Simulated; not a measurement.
**NbC: convergence with xc grid**

Input of the first run (xc grid 1); the others differ in this setting and in those tied to it:

Contents of input.yaml:

```yaml
crystal:
  lattice:
    - [2.79005, 0.0, 0.0]
    - [0.0, 2.79005, 0.0]
    - [0.0, 0.0, 2.79005]
  atoms:
    - { symbol: Nb, position: [0.0, 0.0, 0.0] }
    - { symbol: C, position: [0.5, 0.5, 0.5] }
hamiltonian:
  xc: pbesol
  pseudopotentials: { kind: paw, level: accurate }
kpoints:
  mp_grid: { grid: [8, 8, 8] }
scf:
  occupations: { method: fermi_dirac, width: 0.1 }
output:
  forces: true
  stress: true
  eigenvalues: true
basis:
  xc_grid: 1
```

Potentials or basis: built-in PAW earlier set.

Run with:

```console
$ dft run input.yaml --threads 2 --pin off --max-ram 5632MiB --backend cpu --events-out ev --progress --plain --runs-dir out
```

The cell was built by a generator and needn't be a form met in nature.

Hardware: 2 threads of Intel(R) Xeon(R) 6975P-C (Granite Rapids), on a shared host.

| xc grid | energy less the tightest run, at zero smearing (meV/atom) | SCF cycles | CPU time (s) | peak memory (GiB) |
| --- | --- | --- | --- | --- |
| 1 | 0.00 | 8 | 1.3 | 0.37 |
| 2 | 0.00 | 8 | 1.3 | 0.4 |
| 3 | 0.00 | 8 | 1.3 | 0.41 |
| 4 | 0.00 | 8 | 1.4 | 0.44 |
| 5 | 0.00 | 8 | 1.5 | 0.49 |

Against the tightest run, the energy stays within 1 meV/atom from 1 on. The tightest run that finished is the yardstick and may itself not be fully converged.
